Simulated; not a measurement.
Computed with DFT PBE, scalar-relativistic, plane waves, PAW. All cells share a 420 eV cutoff and Γ-centred k meshes spaced about 0.3 Å⁻¹ or finer (0.25 for metals, 2π included). No spin polarisation.

These are static total energies at zero pressure.

Two relaxed structures of AlIn₂B₂As:

1.

```yaml
crystal:
  lattice:
    - [4.01445, 0.00000, 0.00000]
    - [-2.00723, 3.47662, 0.00000]
    - [0.00000, 0.00000, 9.38739]
  atoms:
    - { symbol: Al, position: [0.66667, 0.33333, 0.00000] }
    - { symbol: In, position: [0.00000, 0.00000, 0.33717] }
    - { symbol: In, position: [0.00000, 0.00000, 0.66283] }
    - { symbol: B, position: [0.33333, 0.66667, 0.58524] }
    - { symbol: B, position: [0.33333, 0.66667, 0.41476] }
    - { symbol: As, position: [0.00000, 0.00000, 0.00000] }
```

2.

```yaml
crystal:
  lattice:
    - [-1.67585, 1.67585, 10.09916]
    - [1.67585, -1.67585, 10.09916]
    - [1.67585, 1.67585, -10.09916]
  atoms:
    - { symbol: Al, position: [0.25000, 0.75000, 0.50000] }
    - { symbol: In, position: [0.35967, 0.35967, 0.00000] }
    - { symbol: In, position: [0.64033, 0.64033, 0.00000] }
    - { symbol: B, position: [0.55821, 0.05821, 0.50000] }
    - { symbol: B, position: [0.94179, 0.44179, 0.50000] }
    - { symbol: As, position: [0.00000, 0.00000, 0.00000] }
```

Problem. Which would you expect to be lower, and how large is the difference?

Solution. Cell 2 is lower, by 89 meV/atom. Cell 1 has space group P-6m2 (No. 187), 21.8 Å³/atom and no gap on its mesh; cell 2 has space group I-4m2 (No. 119), 18.9 Å³/atom and no gap. Counting Al, B or In atoms around As (for each partner element, those within 1.25 times its shortest distance or 1.15 times the sum of covalent radii, where it is the nearest in units of that sum or under 1.3; a plus sign parts groups by distance over the sum of covalent radii), cell 1 has As 3+2 and cell 2 has As 4. Cell 1 holds B–B pairs (shortest 1.60 Å); in cell 2 the shortest B–B distance is 3.34 Å. The denser one is the lower, and pressure would at first widen the difference. Even the lower one lies +0.41 eV/atom against the reference forms of the elements (uncorrected), so neither is stable at this level. Both come from trial cells of a structure search, whose lowest cell (P1, 19.4 Å³/atom) lies 95 meV/atom below the lower of the two.

Cells relaxed within their symmetry can be saddle points. Some types were kept out of the candidates beforehand, so the set may lack a known form.

Timing: 3 of the runs behind this (PBE cell relaxation; inputs of 6 atoms) took 2.7 to 6.2 min of wall time each, on one thread of Arm Neoverse V1. Launch command: `dft run input.yaml --threads 1 --pin off --max-ram 2560MiB --backend cpu --events-out ev --progress --plain --runs-dir out`. The hosts were shared with other jobs. The program was a development build.
